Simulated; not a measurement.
**SnS2, before and after**

Recipe of this trial structure of SnS2: ordered vacancies on the cation sites of rock salt (R-3m, No. 166) (occupants of the shared sites, in ratio, Sn: 1, vacant: 1). The dimensions are guesses.

POSCAR.start

```
Sn S
1.0
     1.80312    1.04103    5.88897
    -1.80312    1.04103    5.88897
     0.00000   -2.08207    5.88897
Sn S
1 2
Direct
  0.00000 0.00000 0.00000
  0.25000 0.25000 0.25000
  0.75000 0.75000 0.75000
```

Method: DFT PBE, scalar-relativistic, plane waves, PAW. Cutoff 420 eV, Gaussian smearing, Γ-centred meshes. Cell and atoms relax first on a coarse mesh and then on a converged one. In between, the cell is made exact in the group found at 0.06 Å. The steps can't lower the symmetry of their start. No spin polarisation.

POSCAR.end

```
Sn S
1.0
     1.85143    1.06892    7.03170
    -1.85143    1.06892    7.03170
     0.00000   -2.13785    7.03170
Sn S
1 2
Direct
  0.00000 0.00000 0.00000
  0.26329 0.26329 0.26329
  0.73671 0.73671 0.73671
```

The symmetry stays R-3m (No. 166). The end has the cadmium chloride type. The volume per atom grows by 25.9 %, from 22.1 to 27.8 Å³. The shortest distance goes from 2.55 Å (Sn–S) to 2.60 Å (Sn–S). The ratio c/a of the conventional cell changes by a factor of 1.16. The energy falls by about 0.05 eV/atom (the start's value is from the coarse mesh).

| Property | Result |
| --- | --- |
| Volume per atom | 27.8 Å³ |
| Density | 3.6 g/cm³ |
| Energy over the elements | −0.384 eV/atom |
| Gap on the 12×12×12 mesh of the 3-atom cell | 1.47 eV |

The zero of energy is the elements' standard structures at the same level; no fitted shifts are applied. The references include grey tin. Whether it is stable depends on the other phases of the system, which aren't compared here.

The last run used Gaussian smearing of 0.02 eV. No dispersion correction is applied, so the spacing and binding between layers, chains or molecules are poorly described. Kohn–Sham gaps at this level usually fall short of measured ones. The reference form of S is held partly by dispersion forces, which this level lacks. Symmetry constrained the relaxation, so the result can be a saddle point. In all, the 3 runs took 2.4 min on 1 thread of Arm Neoverse V1, with other jobs on the host.
